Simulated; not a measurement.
A trial cell of Ga3BSb2, before relaxation:

```
Ga B Sb
1.0
     3.86436    0.00000    0.00000
     0.00000    4.52743    0.00000
     0.00000    0.00000    7.86877
Ga B Sb
3 1 2
Direct
  0.50000 0.00000 0.83285
  0.50000 0.00000 0.16792
  0.50000 0.50000 0.66436
  0.50000 0.50000 0.33479
  0.00000 0.50000 0.00210
  0.00000 0.00000 0.49797
```

Level of theory: DFT PBE, scalar-relativistic, plane waves, PAW. Cutoff 420 eV, Gaussian smearing, Γ-centred meshes. Cell and atoms relax first on a coarse mesh, the cell is then made exact in the group found at 0.06 to 0.08 Å, and last on a converged mesh; the steps can't lower the symmetry of their start. No spin polarisation.

A guess keeps its type if space group and coordination stay and the shape of the cell changes little (axis ratios within about 15 %, angles within 6°); the volume may change.

Problem. Will the relaxed cell still be of the starting type?

Solution. It doesn't keep its type. The symmetry stays Pmm2 (No. 25). The volume per atom shrinks by 5.8 %, from 22.9 to 21.6 Å³. The shortest distance goes from 2.59 Å (Ga–B) to 2.20 Å (Ga–B). Counting neighbours within 15 % of an atom's shortest distance, the start has B 3, Ga 3, Sb 12 and the end B 5, Ga 1/2/7, Sb 2/8. In detail, at the end Ga on its first site is surrounded by 6 Sb at 3.00–3.16 Å, 1 Ga at 3.30 Å, 2 B at 3.57 Å and 4 Ga at 3.67–3.75 Å; B is surrounded by 3 Ga at 2.20–2.30 Å, 2 Sb at 2.33 Å and 2 Ga at 3.57 Å; Sb on its first site has 2 B at 2.33 Å and 4 Ga at 3.16 Å; 3 more sites not described.

```xyz
6
Lattice="3.6698 0.0000 0.0000 0.0000 4.3002 0.0000 0.0000 0.0000 8.2185" Properties=species:S:1:pos:R:3 pbc="T T T"
Ga    1.8349    0.0000    7.1798
Ga    1.8349    0.0000    2.2564
Ga    1.8349    2.1501    4.1102
B     1.8349    2.1501    1.8140
Sb    0.0000    2.1501    0.3776
Sb    0.0000    0.0000    4.8084
```

Energies over the elements count from the elements' standard structures at the same level, with no fitted energy shifts.

Problem. At what energy does it end?

Solution. +0.28 eV/atom. A positive value: parting into the elements would lower its energy.

The last run used an 8×8×4 mesh (in the run's order of axes) for its 6-atom cell and Gaussian smearing of 0.10 eV. These runs have no spin–orbit coupling, which can matter for Sb. Symmetry constrained the relaxation, so the result can be a saddle point. Another cell of the same search, in P3m1, lies 27 meV/atom lower, so this cell isn't the stable form at this level.

In counts of neighbours, a slash parts the counts of unlike sites.

Timing: 3 of the runs behind this (PBE cell relaxation; inputs of 6 atoms) took 87 s to 8.6 min of wall time each, on 1 to 4 threads of Intel Xeon at 2.5 GHz (Skylake/Cascade Lake). Launch command of the longest: `dft run input.yaml --threads 1 --pin off --max-ram 2560MiB --backend cpu --events-out ev --progress --plain --runs-dir out`. The hosts were shared, and the program was a development build.
